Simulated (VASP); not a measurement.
# ZnSe: A learned difference between two levels of theory, by structures for the difference

ZnSe, P4/nmm (no. 129), 16 atoms in the cell. PBE with D3(BJ), delta-learned machine-learned force field; PAW potentials Se, Zn (PBE set).

| Structures for the difference | Force error with the learned difference (meV/Å) | Force error of the base level alone (meV/Å) | Time for a frame with the difference (s) | Time for a frame at the target level (s) | Time (s) |
|---|---|---|---|---|---|
| 8 | 37.6 | 139.7 | 29.0 | 70.8 | 2058 |
| 30 | 37.9 | 139.7 | 21.1 | 59.6 | 3458 |

Limits: this is another structure than the stable one of the compound.

## Input of the first row

INCAR.step1:
```
SYSTEM = ZnSe
  PREC = Normal
  ENCUT = 360
  EDIFF = 1E-6
  ISMEAR = 0
  SIGMA = 0.05
  ALGO = Normal
  LREAL = Auto
  LASPH = .TRUE.
  NELM = 80
  NELMIN = 4
  LWAVE = .FALSE.
  LCHARG = .FALSE.
  GGA = PE
  IVDW = 12
  KPAR = 4
  NCORE = 2
  IBRION = 11
  ISIF = 2
  NSW = 8
  ISYM = 0
```

INCAR.step2, as INCAR.step1 but for:
```
- GGA = PE
+ METAGGA = R2SCAN
+ LMIXTAU = .TRUE.
+ VDW_S6 = 1.0
+ VDW_S8 = 0.78981345
+ VDW_A1 = 0.49484001
+ VDW_A2 = 5.73083694
```

INCAR.step3:
```
SYSTEM = ZnSe
  ML_LMLFF = .TRUE.
  ML_MODE = select
  ML_ICRITERIA = 0
  ML_CTIFOR = 0.002
  LWAVE = .FALSE.
  LCHARG = .FALSE.
```

INCAR.step4:
```
SYSTEM = ZnSe
  ML_LMLFF = .TRUE.
  ML_MODE = refit
  LWAVE = .FALSE.
  LCHARG = .FALSE.
```

INCAR.step7:
```
SYSTEM = ZnSe
  PREC = Normal
  ENCUT = 360
  EDIFF = 1E-6
  ISMEAR = 0
  SIGMA = 0.05
  ALGO = Normal
  LREAL = Auto
  LASPH = .TRUE.
  NELM = 80
  NELMIN = 4
  LWAVE = .FALSE.
  LCHARG = .FALSE.
  GGA = PE
  IVDW = 12
  KPAR = 4
  NCORE = 2
  IBRION = 11
  ISIF = 2
  NSW = 8
  ISYM = 0
  ML_LMLFF = .TRUE.
  ML_MODE = delta
  ML_OUTPUT_MODE = 1
```

KPOINTS.step1:
```
k-points
0
Monkhorst-Pack
  2 2 2
```

KPOINTS.step3:
```
k-points
0
Gamma
  1 1 1
```

POSCAR.fr.step1:
```
  0.071011500746    0.671613174782    0.631120270555
  0.146095452431    0.648221104554    0.109031878700
  0.587800068446    0.160122202935    0.619262572108
  0.643727552170    0.122827399315    0.115549466628
  0.111650393443    0.148647173374    0.134108775245
  0.097196016556    0.167426762553    0.623255153757
  0.613337336104    0.640258817004    0.103394701850
  0.612891889436    0.643288756012    0.605123634357
  0.733753338535    0.276109697276    0.240753036157
  0.729605921953    0.273072646170    0.759697051139
  0.229355671562    0.771503784639    0.261166462057
  0.246196488447    0.768705556587    0.706496114658
  0.006681769829    0.018767062945    0.979063234873
  0.955533441308    0.063862338397    0.490165554323
  0.497269894252    0.520168496365    0.980475161295
  0.466592806053    0.523222270085    0.482182031767

  0.088393935249    0.643254418937    0.604472667375
  0.038439531298    0.685048332863    0.132024200683
  0.597962142013    0.130891926238    0.630166579074
  0.553387960015    0.214797962570    0.115089347988
  0.081652540611    0.167987333032    0.091330355463
  0.078729587618    0.136302648055    0.622489756509
  0.570990747137    0.679212599133    0.131856360644
  0.545033293891    0.676344151322    0.635489198844
  0.720561885508    0.297521235898    0.243832218204
  0.697321500675    0.300871181389    0.725184322708
  0.180220576531    0.819517558140    0.224745342757
  0.180165627715    0.744156624574    0.773108609765
  0.925506688137    0.061764768285    0.971412676458
  0.949794825774    0.033463610730    0.497476838793
  0.434125538316    0.584233367980    0.995961915669
  0.449955265015    0.530479116754    0.485302945326

  0.010470286474    0.736992492175    0.658929579527
  0.037213679268    0.718428645877    0.125220271149
  0.526594681766    0.234856308142    0.651243813833
  0.553449198965    0.221960874475    0.130816120098
  0.034236423986    0.218018673267    0.147836092233
  0.013738038226    0.248466084447    0.629804646323
  0.546452712729    0.740499052207    0.128050238925
  0.526633824924    0.735393138007    0.614969987011
  0.654463464722    0.384451827218    0.236002566608
  0.663566305046    0.351864068890    0.765127687527
  0.146999314672    0.834853689587    0.269867859370
  0.155438914008    0.871882527294    0.747426336947
  0.914470547394    0.125628574877    0.004348875116
  0.889683701126    0.103121512926    0.521463614582
  0.418008483092    0.577730330899    0.002725380309
  0.370848751662    0.614467321833    0.520533877276

  0.948458686185    0.757784286583    0.681679672823
  0.062954574756    0.735527162513    0.112721125194
  0.473668641483    0.253324680581    0.646852370066
  0.480061730235    0.268449381903    0.146518199250
  0.974851866167    0.236104031915    0.140815083511
  0.011134077888    0.260194588105    0.594590002530
  0.482428463272    0.751233143796    0.172586647738
  0.499668709308    0.740137409235    0.621123100957
  0.624068557865    0.377075706646    0.269508188531
  0.617688092580    0.357029107728    0.785442722304
  0.121347969371    0.844786333886    0.305223012819
  0.090976058284    0.908658144598    0.752117252664
  0.869415754816    0.144548062445    0.999193710109
  0.835333338581    0.104468444813    0.540517314477
  0.410237272222    0.640277819087    0.988750739867
  0.333480625091    0.632734342418    0.534549677483

  0.049925310061    0.746397715771    0.600828665183
  0.025922067300    0.759233572689    0.133452979767
  0.477751824709    0.302172946023    0.659482697276
  0.457418984020    0.299859223704    0.159022840604
  0.953530101280    0.286560512344    0.183526748681
  0.977930441886    0.283379417540    0.682579808639
  0.516727932517    0.779398292019    0.105270726479
  0.488719908654    0.824721104546    0.591041849940
  0.573678920577    0.408505379582    0.299810766107
  0.651313599134    0.444236472167    0.691734172745
  0.125084370883    0.924467123810    0.231756881617
  0.130731773759    0.918875171582    0.722057829829
  0.817818593822    0.117352378094    0.027713993534
  0.862128234612    0.102546960135    0.515167186260
  0.391774135919    0.672307897204    0.980169336366
  0.397085883541    0.678378216538    0.460526049067

  0.060619136504    0.702933408513    0.640004304925
  0.039098119300    0.683990643510    0.159615769871
  0.551099225393    0.179565896080    0.596533322689
  0.490868290824    0.207527193632    0.138980875542
  0.005916134335    0.192272132024    0.139765771649
  0.989734202561    0.229873283566    0.649755104657
  0.535731920869    0.736142520863    0.136187976180
  0.508292783980    0.723065864916    0.673173753014
  0.685834754941    0.371803612365    0.216663356115
  0.587684477794    0.323555266338    0.788260017624
  0.181872508710    0.818054123731    0.247901747177
  0.150841971730    0.838614066407    0.768967647842
  0.888535935731    0.044854049030    0.014406064087
  0.904444196726    0.082544372979    0.535992202138
  0.391368407384    0.555547137749    0.022095096488
  0.427297018996    0.564775699666    0.516007812824

  0.097201903289    0.671543819973    0.696681198943
  0.019633283376    0.699476591689    0.229344244490
  0.623316493964    0.154624632964    0.636747561896
  0.601076644869    0.179473891404    0.181559885201
  0.091464255444    0.191677757126    0.173884778139
  0.081873346275    0.212969203402    0.665178219189
  0.550508560611    0.711637488610    0.184116291218
  0.599065880817    0.658571293378    0.692082302519
  0.727347906593    0.345113123633    0.271232471188
  0.678301353818    0.260679214018    0.843786592179
  0.154725241857    0.784509032051    0.351707166609
  0.231410968953    0.861635438936    0.752372448964
  0.948472607795    0.099719624893    0.041106621469
  0.992137324373    0.064225534974    0.527858084111
  0.429117471771    0.590675700114    0.053380504309
  0.446247995099    0.569571861202    0.541043843163
```

POSCAR.fr.step2:
```
  0.071011500746    0.671613174782    0.631120270555
  0.146095452431    0.648221104554    0.109031878700
  0.587800068446    0.160122202935    0.619262572108
  0.643727552170    0.122827399315    0.115549466628
  0.111650393443    0.148647173374    0.134108775245
  0.097196016556    0.167426762553    0.623255153757
  0.613337336104    0.640258817004    0.103394701850
  0.612891889436    0.643288756012    0.605123634357
  0.733753338535    0.276109697276    0.240753036157
  0.729605921953    0.273072646170    0.759697051139
  0.229355671562    0.771503784639    0.261166462057
  0.246196488447    0.768705556587    0.706496114658
  0.006681769829    0.018767062945    0.979063234873
  0.955533441308    0.063862338397    0.490165554323
  0.497269894252    0.520168496365    0.980475161295
  0.466592806053    0.523222270085    0.482182031767

  0.088393935249    0.643254418937    0.604472667375
  0.038439531298    0.685048332863    0.132024200683
  0.597962142013    0.130891926238    0.630166579074
  0.553387960015    0.214797962570    0.115089347988
  0.081652540611    0.167987333032    0.091330355463
  0.078729587618    0.136302648055    0.622489756509
  0.570990747137    0.679212599133    0.131856360644
  0.545033293891    0.676344151322    0.635489198844
  0.720561885508    0.297521235898    0.243832218204
  0.697321500675    0.300871181389    0.725184322708
  0.180220576531    0.819517558140    0.224745342757
  0.180165627715    0.744156624574    0.773108609765
  0.925506688137    0.061764768285    0.971412676458
  0.949794825774    0.033463610730    0.497476838793
  0.434125538316    0.584233367980    0.995961915669
  0.449955265015    0.530479116754    0.485302945326

  0.010470286474    0.736992492175    0.658929579527
  0.037213679268    0.718428645877    0.125220271149
  0.526594681766    0.234856308142    0.651243813833
  0.553449198965    0.221960874475    0.130816120098
  0.034236423986    0.218018673267    0.147836092233
  0.013738038226    0.248466084447    0.629804646323
  0.546452712729    0.740499052207    0.128050238925
  0.526633824924    0.735393138007    0.614969987011
  0.654463464722    0.384451827218    0.236002566608
  0.663566305046    0.351864068890    0.765127687527
  0.146999314672    0.834853689587    0.269867859370
  0.155438914008    0.871882527294    0.747426336947
  0.914470547394    0.125628574877    0.004348875116
  0.889683701126    0.103121512926    0.521463614582
  0.418008483092    0.577730330899    0.002725380309
  0.370848751662    0.614467321833    0.520533877276

  0.948458686185    0.757784286583    0.681679672823
  0.062954574756    0.735527162513    0.112721125194
  0.473668641483    0.253324680581    0.646852370066
  0.480061730235    0.268449381903    0.146518199250
  0.974851866167    0.236104031915    0.140815083511
  0.011134077888    0.260194588105    0.594590002530
  0.482428463272    0.751233143796    0.172586647738
  0.499668709308    0.740137409235    0.621123100957
  0.624068557865    0.377075706646    0.269508188531
  0.617688092580    0.357029107728    0.785442722304
  0.121347969371    0.844786333886    0.305223012819
  0.090976058284    0.908658144598    0.752117252664
  0.869415754816    0.144548062445    0.999193710109
  0.835333338581    0.104468444813    0.540517314477
  0.410237272222    0.640277819087    0.988750739867
  0.333480625091    0.632734342418    0.534549677483

  0.049925310061    0.746397715771    0.600828665183
  0.025922067300    0.759233572689    0.133452979767
  0.477751824709    0.302172946023    0.659482697276
  0.457418984020    0.299859223704    0.159022840604
  0.953530101280    0.286560512344    0.183526748681
  0.977930441886    0.283379417540    0.682579808639
  0.516727932517    0.779398292019    0.105270726479
  0.488719908654    0.824721104546    0.591041849940
  0.573678920577    0.408505379582    0.299810766107
  0.651313599134    0.444236472167    0.691734172745
  0.125084370883    0.924467123810    0.231756881617
  0.130731773759    0.918875171582    0.722057829829
  0.817818593822    0.117352378094    0.027713993534
  0.862128234612    0.102546960135    0.515167186260
  0.391774135919    0.672307897204    0.980169336366
  0.397085883541    0.678378216538    0.460526049067

  0.060619136504    0.702933408513    0.640004304925
  0.039098119300    0.683990643510    0.159615769871
  0.551099225393    0.179565896080    0.596533322689
  0.490868290824    0.207527193632    0.138980875542
  0.005916134335    0.192272132024    0.139765771649
  0.989734202561    0.229873283566    0.649755104657
  0.535731920869    0.736142520863    0.136187976180
  0.508292783980    0.723065864916    0.673173753014
  0.685834754941    0.371803612365    0.216663356115
  0.587684477794    0.323555266338    0.788260017624
  0.181872508710    0.818054123731    0.247901747177
  0.150841971730    0.838614066407    0.768967647842
  0.888535935731    0.044854049030    0.014406064087
  0.904444196726    0.082544372979    0.535992202138
  0.391368407384    0.555547137749    0.022095096488
  0.427297018996    0.564775699666    0.516007812824

  0.097201903289    0.671543819973    0.696681198943
  0.019633283376    0.699476591689    0.229344244490
  0.623316493964    0.154624632964    0.636747561896
  0.601076644869    0.179473891404    0.181559885201
  0.091464255444    0.191677757126    0.173884778139
  0.081873346275    0.212969203402    0.665178219189
  0.550508560611    0.711637488610    0.184116291218
  0.599065880817    0.658571293378    0.692082302519
  0.727347906593    0.345113123633    0.271232471188
  0.678301353818    0.260679214018    0.843786592179
  0.154725241857    0.784509032051    0.351707166609
  0.231410968953    0.861635438936    0.752372448964
  0.948472607795    0.099719624893    0.041106621469
  0.992137324373    0.064225534974    0.527858084111
  0.429117471771    0.590675700114    0.053380504309
  0.446247995099    0.569571861202    0.541043843163
```

6 further input files aren't shown.

Commands (each step's output is kept before the next begins):
```
cat potpaw_PBE.64/Se/POTCAR potpaw_PBE.64/Zn/POTCAR > POTCAR
# POSCAR.fr: 7 further structures after the one in POSCAR, taken evenly from ML_AB
cp INCAR.step1 INCAR
cp KPOINTS.step1 KPOINTS
cp POSCAR.step1 POSCAR
mpirun -np 8 vasp_std < POSCAR.fr > vasp.out
# POSCAR.fr: 7 further structures after the one in POSCAR, taken evenly from ML_AB
cp INCAR.step2 INCAR
mpirun -np 8 vasp_std < POSCAR.fr > vasp.out
# ML_AB written from the two interactive runs: energies, forces and stresses of the target level less those of the base level
cp INCAR.step3 INCAR
cp KPOINTS.step3 KPOINTS
cp POSCAR.step3 POSCAR
mpirun -np 8 vasp_gam > vasp.out
cp ML_ABN ML_AB
cp INCAR.step4 INCAR
mpirun -np 8 vasp_gam > vasp.out
# POSCAR.test: 7 further structures after the one in POSCAR, taken evenly from XDATCAR of a force-field run
cp INCAR.step1 INCAR
cp KPOINTS.step1 KPOINTS
cp POSCAR.step5 POSCAR
mpirun -np 8 vasp_std < POSCAR.test > vasp.out
# POSCAR.test: 7 further structures after the one in POSCAR, taken evenly from XDATCAR of a force-field run
cp INCAR.step2 INCAR
mpirun -np 8 vasp_std < POSCAR.test > vasp.out
cp ML_FFN ML_FF
# POSCAR.test: 7 further structures after the one in POSCAR, taken evenly from XDATCAR of a force-field run
cp INCAR.step7 INCAR
mpirun -np 8 vasp_std < POSCAR.test > vasp.out
```

Changes of the last row against the first:
```
(steps 1 and 2)
- NSW = 8
+ NSW = 30
```

VASP 6.6.1 took 2058 s on 8 cores (Intel Xeon 6975P-C (Granite Rapids)), a shared host.
